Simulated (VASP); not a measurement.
CsBr:

```
CELL_PARAMETERS angstrom
0.00000 4.09177 4.09177
4.09177 0.00000 4.09177
4.09177 4.09177 0.00000
ATOMIC_POSITIONS crystal
Cs 0.00000 0.00000 0.00000
Br 0.25000 0.25000 0.25000
```

The cell was built by a generator and needn't be a form met in nature.

Base run:

```yaml
Program: VASP 6.6.1
Functional: r2SCAN
Potentials_or_basis: VASP PAW PBE potentials, release 64 (Cs_sv, Br)
Cutoff: 520 eV
k_mesh: 4 × 4 × 4
Occupations: gaussian, width 0.01 eV
Spin: no spin polarisation
```

Its results: band gap on the k mesh 4.55 eV, indirect (least direct gap 4.73 eV); pressure 0.0 GPa.

**Question.** The run is repeated on the same cell with these changes: functional from r2SCAN to HSE06; k mesh from 4 × 4 × 4 to 2 × 2 × 2. What comes out?

**Answer.** Band gap on the k mesh 5.04 eV, indirect (least direct gap 5.23 eV); pressure 0.0 GPa.

Several settings changed at once, so the effect can't be laid on one alone.

Caveats: some runs use coarse meshes; the PAW data sets were made with another functional, which shifts forces and pressure a little; spin-orbit coupling is left out, which moves the levels of the heavy elements.

A k mesh can miss the band edges.

Not every run made on this cell is shown here.

Wall-clock times with 2 atoms in the input: r2SCAN single point, 70 s; HSE06 single point, 71 s. They ran on one MPI rank of Intel Xeon Platinum 8488C (Sapphire Rapids). Launch command: `mpirun -np 1 vasp_std > vasp.out`. The times give a sense of scale, and aren't a controlled comparison. The hosts were shared, so the times are rough.
